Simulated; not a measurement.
# Structure search for Ge₇P

The calculation used an electronic-structure code, DFT PBE, scalar-relativistic, plane waves, PAW. Settings: cutoff 420 eV, Γ-centred meshes spaced at most about 0.3 Å⁻¹, and about 0.25 Å⁻¹ or finer for metals (2π included), Gaussian smearing. No spin polarisation.

Formation energies are uncorrected and refer to the elements' standard structures at the same level. The references include black phosphorus.

All energies are static (0 K, no zero-point motion). Larger cells and other orderings weren't all tried, so the list isn't exhaustive. For metals, differences of a few meV/atom aren't resolved. No dispersion correction is applied, so the spacing and binding between layers, chains or molecules are poorly described (P-3m1), and this can change margins and order among such cells. The reference form of P is held partly by dispersion forces, which this level lacks.

Invented guesses were relaxed alike, and ends that match in structure were merged. ΔE counts from the first row. Coordination counts Ge atoms around P (those within 1.25 times the shortest such distance or 1.15 times the sum of covalent radii, 1.27 where that leaves under three). The ends were matched against large subsets of the Crystallography Open Database and the Materials Project, so a missing match doesn't prove that a structure is unreported.

| # | reached from | type and space group | atoms | Å³/atom | coordination | ΔE (meV/atom) | gap on mesh (eV) | in databases |
| --- | --- | --- | --- | --- | --- | --- | --- | --- |
| 1 | a cell proposed by chemical analogy | P-3m1 (No. 164) | 16 | 22.9 | P 3 | 0 | 0.00 | no match |
| 2 | a cell proposed by chemical analogy | P-4m2 (No. 115) | 8 | 23.6 | P 4 | 25 | 0.00 | no match |
| 3 | a cell proposed by chemical analogy | R-3m (No. 166) | 16 | 23.8 | P 3 | 28 | 0.00 | no match |
| 4 | a cell proposed by chemical analogy | P-43m (No. 215) | 8 | 23.8 | P 4 | 33 | 0.00 | no match |

The lowest: Space group P-3m1 (No. 164), trigonal, a = 4.005 Å, c = 26.403 Å. Ge on its first site has 3 P at 2.49 Å and 1 Ge at 2.49 Å; around Ge on its second site lie 4 Ge at 2.46–2.49 Å; around Ge on its third site lie 4 Ge at 2.46–2.49 Å; Ge on its fourth site is surrounded by 4 Ge at 2.46–2.49 Å; P has 3 Ge at 2.49 Å; 3 more sites not described. Its energy over the elements is +0.03 eV/atom. A positive value: parting into the elements would lower its energy. An observed structure of this formula, if there is one, may be missing.

```cif
data_structure
_symmetry_space_group_name_H-M 'P 1'
_symmetry_Int_Tables_number 1
_cell_length_a 4.0053
_cell_length_b 4.0053
_cell_length_c 26.4034
_cell_angle_alpha 90.000
_cell_angle_beta 90.000
_cell_angle_gamma 120.000
_cell_volume 366.82
loop_
_atom_site_label
_atom_site_type_symbol
_atom_site_fract_x
_atom_site_fract_y
_atom_site_fract_z
_atom_site_occupancy
Ge1 Ge 0.00000 0.00000 0.57274 1
Ge2 Ge 0.33333 0.66667 0.69931 1
Ge3 Ge 0.00000 0.00000 0.66721 1
Ge4 Ge 0.33333 0.66667 0.17391 1
Ge5 Ge 0.66667 0.33333 0.20621 1
Ge6 Ge 0.66667 0.33333 0.82609 1
Ge7 Ge 0.33333 0.66667 0.79379 1
Ge8 Ge 0.00000 0.00000 0.04719 1
Ge9 Ge 0.33333 0.66667 0.07952 1
Ge10 Ge 0.00000 0.00000 0.95281 1
Ge11 Ge 0.66667 0.33333 0.92048 1
Ge12 Ge 0.00000 0.00000 0.42726 1
Ge13 Ge 0.66667 0.33333 0.30069 1
Ge14 Ge 0.00000 0.00000 0.33279 1
P1 P 0.66667 0.33333 0.53773 1
P2 P 0.33333 0.66667 0.46227 1
```

The second: Space group P-4m2 (No. 115), tetragonal, a = 4.140 Å, c = 11.035 Å. Around Ge on a site of symmetry 2mm lie 4 Ge at 2.51 Å; Ge on a second site of symmetry 2mm is surrounded by 4 Ge at 2.51 Å; Ge on a third site of symmetry 2mm has 2 P at 2.42 Å and 2 Ge at 2.51 Å; P is surrounded by 4 Ge at 2.42 Å; 1 more site not described. Counting Ge atoms around P, the first has P 3 and the second has P 4. The first and the second both hold Ge–Ge nets. Cells relaxed within their symmetry can be saddle points. Some candidate types were left out of the draw beforehand, so a known form may be missing.
